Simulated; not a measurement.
**Energy, volume and coordination in GaSb3**

Theory: DFT PBE, scalar-relativistic, plane waves, PAW. All cells share a 420 eV cutoff and Γ-centred k meshes spaced about 0.3 Å⁻¹ or finer (0.25 for metals, 2π included). No spin polarisation.

These are static total energies at zero pressure. Rows are sorted by volume; energies count from the lowest form computed. Coordination counts Sb atoms around Ga (those within 1.25 times the shortest such distance or 1.15 times the sum of covalent radii, 1.27 where that leaves under three; a plus sign parts nearer from farther groups; the shortest distance is added where it exceeds 1.18 times the sum of covalent radii).

```csv
row,form,source,atoms,coordination,V (Å³/atom),gap on mesh (eV),ΔE (meV/atom)
1,P6_3/m,invented,8,Ga 3+6,26.2,0,120
2,Pmmm,invented,4,Ga 4 from 3.1 Å,27.1,0,?
3,Pmmm,invented,4,Ga 8 from 3.2 Å,27.3,0,21
4,Im-3m,invented,4,Ga 6,27.5,0,0
5,Cmmm,invented,4,Ga 2+4,27.5,0,86
```

The cell of row 2:

```xyz
4
Lattice="3.0319 0.0000 0.0000 0.0000 3.1951 0.0000 0.0000 0.0000 11.2102" Properties=species:S:1:pos:R:3 pbc="T T T"
Ga    0.0000    0.0000    0.0000
Sb    0.0000    1.5975    2.6447
Sb    0.0000    0.0000    5.6051
Sb    0.0000    1.5975    8.5655
```

Task: How far above the lowest form does the open row lie?

Result: 80 meV/atom, which puts it above row 3 and below row 5. Counting Sb atoms around Ga, row 2 has Ga 4 from 3.1 Å and the lowest form (row 4) has Ga 6. Row 2 holds Sb–Sb nets (shortest 3.03 Å); the lowest form (row 4) holds Sb–Sb bonds in all directions (shortest 3.02 Å).

An observed structure of this formula, if there is one, may be missing.

The k mesh leaves some 4 meV/atom of noise in the energy of each metallic cell. Spin–orbit coupling, which can matter for Sb, is left out. Even the lowest of the cells shown lies +0.07 eV/atom against the elements. Cells relaxed within their symmetry can be saddle points. Some structure types and database cells were kept out of the candidates from the start, so a known form may be missing.

The added cell lies well above the lowest form, and density does not explain it: rows 4 and 5 share a volume yet differ by 86 meV/atom, and the densest cell is the highest in energy. Nor does the Ga–Sb neighbour count order the series, as eightfold row 3 lies above sixfold row 4.

The coordinates of row 2 suggest a chemical cause. Its Ga atoms form a flat layer with Ga–Ga contacts of 3.0319 Å, so heteropolar Ga–Sb contacts are given up for homoatomic ones. The lowest form is probably favoured by better Ga–Sb mixing and a three-dimensional network of p-orbital bonds. Its Sb–Sb contacts of 3.02 Å are longer than normal single bonds, which fits delocalised, electron-poor multicentre bonding and the absence of a gap.

The positive energy against the elements agrees with GaSb being the familiar compound of this system. Separation into GaSb and Sb is the more relevant test of stability, and should be still less favourable to GaSb3.

Wall-clock times, where recorded: PBE cell relaxation (10 runs, 4 to 8 atoms), 26 s to 3.8 min each on one thread; PBE phonon run, 3.7 min on 3 threads. They ran on Arm Neoverse V2. Launch command of the longest: `dft run input.yaml --threads 1 --pin off --max-ram 2560MiB --backend cpu --events-out ev --progress --plain --runs-dir out`. This isn't a like-for-like benchmark. The hosts were shared with other jobs. The program was a development build.
